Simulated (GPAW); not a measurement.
# CuO (P4_2/mmc) in GPAW: settings compared

One crystal, CuO, is run at these levels: RPBE, optB88-vdW, SCAN, revPBE, BLYP; tasks: band structure.

All numbers are computed with GPAW 26.7.0; they aren't measurements. Logs are shortened: lines on timing, memory, paths and dates and some standing lists are left out, and cuts for length are marked. The log counts tension as positive stress, the text compression.

## (1) The structure

The structure is tetragonal, space group P4_2/mmc (No. 131). The conventional cell has a = 3.422 Å, b = 3.422 Å, c = 4.260 Å, α = 90.00°, β = 90.00°, γ = 90.00°. Cu (site symmetry mmm) has 4 O at 2.02 Å as nearest neighbours. Around O (site symmetry -4m2) lie 4 Cu at 2.02 Å and 2 O at 2.13 Å.

Measurements of this composition are mostly on another form, of space group No. 15.

## (2) Band structure, RPBE

Input file run.py:

```python
from ase import Atoms
from ase.dft.bandgap import bandgap
from ase.io import write
from ase.units import GPa
from gpaw import GPAW, PW

atoms = Atoms(['Cu', 'Cu', 'O', 'O'],
              cell=[[3.42205097, 0.0, 0.0],
                    [0.0, 3.42205097, 0.0],
                    [0.0, 0.0, 4.26046148]],
              scaled_positions=[[0.0, 0.5, 0.0],
                                [0.5, 0.0, 0.5],
                                [0.0, 0.0, 0.25],
                                [0.0, 0.0, 0.75]],
              pbc=True)

calc = GPAW(mode=PW(800),
            xc='RPBE',
            kpts={'size': (6, 6, 5), 'gamma': True},
            occupations={'name': 'fermi-dirac', 'width': 0.05},
            nbands=33,
            convergence={'density': 1e-05, 'energy': 1e-05},
            maxiter=150,
            txt='gpaw.txt')
atoms.calc = calc
energy = atoms.get_potential_energy()
forces = atoms.get_forces()
stress = atoms.get_stress()
calc.write('gs.gpw')
write('result.traj', atoms)
print(f'Energy: {energy:.6f} eV')
print('Forces (eV/A):')
print(forces.round(4))
print('Stress (GPa):', (stress / GPa).round(3))
print('Fermi level:', round(calc.get_fermi_level(), 4), 'eV')
print(f'Gap: {bandgap(calc)[0]:.4f} eV, direct: {bandgap(calc, direct=True)[0]:.4f} eV')

path = atoms.cell.bandpath('GXMGZRAZ,XR,MA', npoints=80, eps=1e-4)
bs_calc = calc.fixed_density(kpts=path, symmetry='off', nbands=47,
                             convergence={'bands': 'CBM+6.0', 'eigenstates': 1e-6}, txt='bands.txt')
bs = bs_calc.band_structure()
bs.write('bs.json')
print(f'Gap on the path: {bandgap(bs_calc)[0]:.4f} eV')
```

Potentials or basis: the program's PAW data sets (release 1.2.1) made for this functional, pw.

Started as:

```bash
$ OMP_NUM_THREADS=1 python run.py
```

gpaw.txt:

```text
__  _  _
 | _ |_)|_||  |
 |__||  | ||/\| - 26.7.0

Input parameters:
  mode=PW(ecut=800.0),
  convergence={'density': 1e-05, 'energy': 1e-05},
  kpts=MonkhorstPack(size=(6, 6, 5), gamma=True),
  maxiter=150,
  nbands=33,
  occupations=Occupations(name='fermi-dirac', width=0.05),
  xc=XC(name='RPBE')

Diagonalizing LCAO Hamiltonian
Converting LCAO to pw mode
   .-------.
  /|       |
 * |       |
 O |       |
 | |       |
 | .-Cu----.
 OCu      /
 *-------*

Atoms  # Å, Bohr magnetons
|   | symbol |        x |        y |        z |    initial magnetic moments |
|---|--------|----------|----------|----------|-----------------------------|
| 0 |     Cu | 0.000000 | 1.711025 | 0.000000 | ( 0.0000,  0.0000,  0.0000) |
| 1 |     Cu | 1.711025 | 0.000000 | 2.130231 | ( 0.0000,  0.0000,  0.0000) |
| 2 |      O | 0.000000 | 0.000000 | 1.065115 | ( 0.0000,  0.0000,  0.0000) |
| 3 |      O | 0.000000 | 0.000000 | 3.195346 | ( 0.0000,  0.0000,  0.0000) |

Unit cell  # Å
| periodic |        x |        y |        z |  lengths |    angles |
|----------|----------|----------|----------|----------|-----------|
|      yes | 3.422051 | 0.000000 | 0.000000 | 3.422051 | 90.000000 |
|      yes | 0.000000 | 3.422051 | 0.000000 | 3.422051 | 90.000000 |
|      yes | 0.000000 | 0.000000 | 4.260461 | 4.260461 | 90.000000 |

Number of symmetries: 8
Symmetry operations  # r_c * U_cc + t_c -> r_c
|   | kind |            matrix            |
|---|------|------------------------------|
| 0 |  E   |  1, 0, 0,  0, 1, 0,  0, 0, 1 |
| 1 |  σ   |  1, 0, 0,  0, 1, 0,  0, 0,-1 |
| 2 |  σ   |  1, 0, 0,  0,-1, 0,  0, 0, 1 |
| 3 |  C2  |  1, 0, 0,  0,-1, 0,  0, 0,-1 |
| 4 |  σ   | -1, 0, 0,  0, 1, 0,  0, 0, 1 |
| 5 |  C2  | -1, 0, 0,  0, 1, 0,  0, 0,-1 |
| 6 |  C2  | -1, 0, 0,  0,-1, 0,  0, 0, 1 |
| 7 |  i   | -1, 0, 0,  0,-1, 0,  0, 0,-1 |

BZ-sampling:
  Number of BZ points: 180
  Number of IBZ points: 48

  Monkhorst-Pack size: [6, 6, 5]
  Monkhorst-Pack shift: [0.08333333333333333, 0.08333333333333333, 0.0]

K-points  # in reciprocal-cell coordinates
|     |                                coordinates |     weight |
|-----|--------------------------------------------|------------|
|   0 | (  0.00000000,   0.00000000,   0.00000000) | 0.00555556 |
|   1 | (  0.00000000,   0.00000000,   0.20000000) | 0.01111111 |
|   2 | (  0.00000000,   0.00000000,   0.40000000) | 0.01111111 |
|   3 | (  0.00000000,   0.16666667,   0.00000000) | 0.01111111 |
|   4 | (  0.00000000,   0.16666667,   0.20000000) | 0.02222222 |
|   5 | (  0.00000000,   0.16666667,   0.40000000) | 0.02222222 |
|   6 | (  0.00000000,   0.33333333,   0.00000000) | 0.01111111 |
|   7 | (  0.00000000,   0.33333333,   0.20000000) | 0.02222222 |
|   8 | (  0.00000000,   0.33333333,   0.40000000) | 0.02222222 |
|   9 | (  0.00000000,   0.50000000,   0.00000000) | 0.00555556 |
| ... |                                            |            |
|  47 | (  0.50000000,   0.50000000,   0.40000000) | 0.01111111 |

Plane wave coefficients: 2584
Cutoff: 800.0 eV

Spin-components: 1 (collinear spins)
Bands:           33
Projectors:      22
Spin-degeneracy: 2
Datatype:        complex128

Parallelization:
  kpt:    1
  domain: 1
  band:   1

Density:
  Valence electrons: 34.0
  Components: 1
  Grid points: [24 24 28]
  Charge: 0.0  # |e|

Potential:
  Grid points: [24 24 28]

species:
  Cu:
    name:    Copper
    Z:       29.0
    valence: 11
    core:    18
    charge:  0.0  # [|e|]
    compensation charges:
      type: gauss
      rc: 0.33  # [Å]
      lmax: 2
    cutoffs:
      filter: 2.06  # [Å]
      core: 2.43  # [Å]
    projectors
    | kind |    occ | energy [eV] | rcut [Å] |
    |------|--------|-------------|----------|
    |   4s |  1.000 |      -4.495 |    1.164 |
    |   4p |  0.000 |      -0.718 |    1.164 |
    |   3d | 10.000 |      -4.953 |    1.058 |
    |    s |        |      22.716 |    1.164 |
    |    p |        |      26.494 |    1.164 |
    |    d |        |      22.259 |    1.058 |

    Using partial waves for Cu as LCAO basis

  O:
    name:    Oxygen
    Z:       8.0
    valence: 6
    core:    2
    charge:  0.0  # [|e|]
    compensation charges:
      type: gauss
      rc: 0.21  # [Å]
      lmax: 2
    cutoffs:
      filter: 1.17  # [Å]
      core: 0.83  # [Å]
    projectors
    | kind |    occ | energy [eV] | rcut [Å] |
    |------|--------|-------------|----------|
    |   2s |  2.000 |     -24.041 |    0.688 |
    |   2p |  4.000 |      -8.984 |    0.598 |
    |    s |        |       3.170 |    0.688 |
    |    p |        |      18.228 |    0.598 |
    |    d |        |       0.000 |    0.619 |

    Using partial waves for O as LCAO basis

Reference energy: -94140.217088  # eV

eigensolver:
  PPCG
  Converge bands: occupied
  niter=2

density mixing:
  MSR1-Mixer
  Pratt-step length: 0.05
  Maximum mixing coefficient: 0.75
  Old densities: 10
  SVD Regularization: 0.005
  Good broyden scale: 1.0
  Trust region scale: 1.0
  Backstep threshold: 4.0
  History deletion threshold: 6.0
  Fourier metric: weight=20.0, sigma=0.015

occupation numbers:
  Fermi-Dirac:
    width: 0.0500  # eV

poisson solver:
  ecut: 6400.0  # eV

xc functional:
  name: RPBE with 2 nearest neighbor stencil

convergence criteria:
- Maximum integral of absolute [dens]ity change: 1e-05 electrons / valence electron
- Maximum [total energy] change in last 3 cyles: 1e-05 eV / valence electron
- Maximum integral of absolute [eigenst]ate change: 4e-08 eV^2 / valence electron
maximum number of iterations: 150

SCF iterations
|iter     | |      energy | eigst |  dens |
|---------|-|-------------|-------|-------|
|iter:   1| |  -23.780125 | +0.07 |       |
|iter:   2| |  -20.409953 | -1.76 | -0.84 |
|iter:   3| |  -17.238154 | -1.18 | -0.95 |
|iter:   4| |  -16.957792 | -2.47 | -1.40 |
|iter:   5| |  -16.934479 | -2.93 | -1.70 |
|iter:   6| |  -16.958320 | -3.47 | -2.33 |
|iter:   7| |  -16.930770 | -3.70 | -2.03 |
|iter:   8| |  -16.930759 | -5.49 | -2.81 |
|iter:   9| |  -16.930836c| -5.33 | -3.04 |
|iter:  10| |  -16.930837c| -7.04 | -3.96 |
|iter:  11| |  -16.930838c| -7.61c| -4.43 |
|iter:  12| |  -16.930838c| -8.33c| -5.19c|

Converged in 12 steps
Energy contributions relative to reference atoms: (reference = -94140.217088)

Energy contributions:
  Kinetic:          -2.200828
  Coulomb:          -4.100955
  Zero:              0.601410
  External:          0.000000
  Xc:              -11.221393
  Entropy:          -0.018144
  Spinorbit:         0.000000
  ----------------------------
  Free energy:     -16.939910
  Extrapolated:    -16.930838

dipole moment: (-26.656903, -26.656904, -9.156355)  # |e|*Ang

Fermi level: 4.826
Eigenvalues  # (at kpt = [0.000, 0.000, 0.000])
| band index |      eig [eV] | occ [0-2] |
|------------|---------------|-----------|
|          0 |       -15.292 |     2.000 |
|        ... |               |           |
|          7 |         1.252 |     2.000 |
|          8 |         2.085 |     2.000 |
|          9 |         2.343 |     2.000 |
|         10 |         2.514 |     2.000 |
|         11 |         2.620 |     2.000 |
|         12 |         2.620 |     2.000 |
[... 8 lines left out ...]
|         21 |        14.628 |     0.000 |
|         22 |        16.151 |     0.000 |
|        ... |               |           |
|         32 |        28.376 |     0.000 |

No gap
No difference between direct/indirect transitions

Forces  # eV/Ang
|        x |       y |        z |
|----------|---------|----------|
|  0.00000 | 0.00000 |  0.00000 |  # Cu   0
| -0.00000 | 0.00000 |  0.00000 |  # Cu   1
|  0.00000 | 0.00000 | -0.00002 |  # O    2
|  0.00000 | 0.00000 |  0.00002 |  # O    3

Stress tensor  # eV/Ang^3
|        x |        y |         z |
|----------|----------|-----------|
| 0.055942 | 0.000000 |  0.000000 |
| 0.000000 | 0.055943 |  0.000000 |
| 0.000000 | 0.000000 | -0.167650 |

# Writing to gs.gpw (mode='')
```

Wall time 2.4 min (1 thread of Arm Neoverse V2, shared host); peak memory 0.49 GiB.

What came out:

- Free energy: -16.9399 eV
- Pressure: 3.0 GPa
- Band gap along the path: none (metal or under the smearing width)

Stress tensor (GPa, compression positive):
```
-8.96  0.00  0.00
 0.00 -8.96  0.00
 0.00  0.00 26.86
```

Levels at the corners of the path, in eV from the Fermi level:
```tsv
point	band 15	band 16	band 17	band 18	band 19	band 20
Γ	-1.21	0.44	0.58	0.70	0.70	6.21
X	-1.68	-1.68	0.60	0.96	3.88	4.21
M	-1.74	-1.44	-1.44	0.91	1.33	7.99
Γ	-1.21	0.44	0.58	0.70	0.70	6.21
Z	-1.60	-1.60	0.01	0.01	2.33	2.33
R	-1.80	-1.73	-0.70	0.48	3.99	5.23
A	-1.54	-1.54	-1.11	-1.11	3.65	3.65
Z	-1.60	-1.60	0.01	0.01	2.33	2.33
X	-1.68	-1.68	0.60	0.96	3.88	4.21
R	-1.80	-1.73	-0.70	0.48	3.99	5.23
M	-1.74	-1.44	-1.44	0.91	1.33	7.99
A	-1.54	-1.54	-1.11	-1.11	3.65	3.65
```

Caveat: with this Cu data set, volumes or pressures lay over 1.5 % or 2 GPa off other programs in two to four cells of ten; the run has no spin polarisation; semilocal functionals often make such compounds metallic where correlation or magnetic order opens a gap, which also shifts bond lengths.

## (3) Band structure, optB88-vdW

run.py: that of step 2 with these lines changed.

```diff
@@ -3,3 +3,2 @@
 from ase.io import write
-from ase.units import GPa
 from gpaw import GPAW, PW
@@ -17,3 +16,3 @@
 calc = GPAW(mode=PW(800),
-            xc='RPBE',
+            xc={'name': 'optB88-vdW', 'backend': 'libvdwxc'},
             kpts={'size': (6, 6, 5), 'gamma': True},
@@ -23,2 +22,3 @@
             maxiter=150,
+            legacy_gpaw=True,
             txt='gpaw.txt')
@@ -27,3 +27,2 @@
 forces = atoms.get_forces()
-stress = atoms.get_stress()
 calc.write('gs.gpw')
@@ -33,3 +32,2 @@
 print(forces.round(4))
-print('Stress (GPa):', (stress / GPa).round(3))
 print('Fermi level:', round(calc.get_fermi_level(), 4), 'eV')
```

Potentials or basis: GPAW PAW data sets (gpaw-data 1.2.1), pw.

Started as:

```bash
$ OMP_NUM_THREADS=1 python run.py
```

Run time: 2.1 min. Hardware: 1 thread of Arm Neoverse V2, shared host; peak memory 0.53 GiB.

The run converged. Its results:

```yaml
Free_energy: -66.5188 eV
Band_gap_along_the_path: none (metal or under the smearing width)
```

Levels at the corners of the path, in eV from the Fermi level:
```csv
point,band 13,band 14,band 15,band 16,band 17,band 18,band 19,band 20,band 21
Γ,-2.23,-2.20,-1.24,0.46,0.62,0.70,0.70,6.30,7.25
X,-2.29,-1.76,-1.71,-1.70,0.59,0.97,3.89,4.24,6.59
M,-2.21,-2.06,-1.75,-1.47,-1.47,0.95,1.32,7.94,7.94
Γ,-2.23,-2.20,-1.24,0.46,0.62,0.70,0.70,6.30,7.25
Z,-1.87,-1.87,-1.60,-1.60,0.01,0.01,2.36,2.36,9.90
R,-2.30,-2.13,-1.82,-1.76,-0.69,0.46,4.01,5.22,6.00
A,-1.76,-1.76,-1.56,-1.56,-1.09,-1.09,3.67,3.67,8.37
Z,-1.87,-1.87,-1.60,-1.60,0.01,0.01,2.36,2.36,9.90
X,-2.29,-1.76,-1.71,-1.70,0.59,0.97,3.89,4.24,6.59
R,-2.30,-2.13,-1.82,-1.76,-0.69,0.46,4.01,5.22,6.00
M,-2.21,-2.06,-1.75,-1.47,-1.47,0.95,1.32,7.94,7.94
A,-1.76,-1.76,-1.56,-1.56,-1.09,-1.09,3.67,3.67,8.37
```

Caveat: the PAW data sets were made with another functional, which shifts forces and pressure a little; the run has no spin polarisation; semilocal functionals often make such compounds metallic where correlation or magnetic order opens a gap, which also shifts bond lengths.

(Continued in part 2 of 2.)
